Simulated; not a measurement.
Theory: DFT PBE, scalar-relativistic, plane waves, PAW. All cells share a 420 eV cutoff and Γ-centred k meshes spaced at most about 0.3 Å⁻¹ (about 0.25 or finer for metals, 2π included). Spin is collinear in cells that carry moments; the others ran without spin or lost their moments.

These are static total energies at zero pressure.

Question: Which of these relaxed structures of Te₃WCl₂ is the lowest in energy?
A. (no moments) Space group P4/mmm (No. 123), tetragonal, a = 5.783 Å, c = 8.571 Å. Te on a site of symmetry mmm is surrounded by 2 Te at 2.89 Å and 2 W at 2.89 Å; Te on a site of symmetry 4/mmm has 4 Te at 2.89 Å; around W lie 2 Cl at 2.29 Å and 4 Te at 2.89 Å; Cl is surrounded by 1 W at 2.29 Å.
B. (parallel moments up to 1.6 μB) Space group P-3m1 (No. 164), trigonal, a = 4.224 Å, c = 12.570 Å. Around Te on a site of symmetry 3m lie 3 W at 2.84 Å; Te on a site of symmetry -3m is surrounded by 6 Cl at 2.78 Å; around W lie 6 Te at 2.84 Å; around Cl lie 3 Te at 2.78 Å.
C. (no moments) Space group R-3m (No. 166), trigonal, a = 7.242 Å, c = 10.445 Å. Around Te lie 2 W at 2.72 Å and 2 Cl at 2.88 Å; around W lie 6 Te at 2.72 Å; Cl is surrounded by 3 Te at 2.88 Å and 1 Cl at 3.01 Å.

Answer: A. The next of these, B, lies 244 meV/atom higher. Counting Cl or Te atoms around W (for each partner element, those within 1.25 times its shortest distance or 1.15 times the sum of covalent radii, where it is the nearest in units of that sum or under 1.3): A has W 6; B has W 6; C has W 6. A holds Te–Te nets (shortest 2.89 Å) (bonds between like non-metal atoms; other contacts aren't counted). All come from invented guesses.

The k mesh leaves some 4 meV/atom of noise in the energy of each metallic cell. No dispersion correction is applied, so the spacing and binding between layers, chains or molecules are poorly described (P4/mmm, P-3m1), and this can change margins and order among such cells. These runs have no spin–orbit coupling, which can matter for Te and W. Another magnetic order may lie lower. Cells relaxed within their symmetry can be saddle points. Some structure types and database cells were kept out of the candidates from the start, so a known form may be missing.
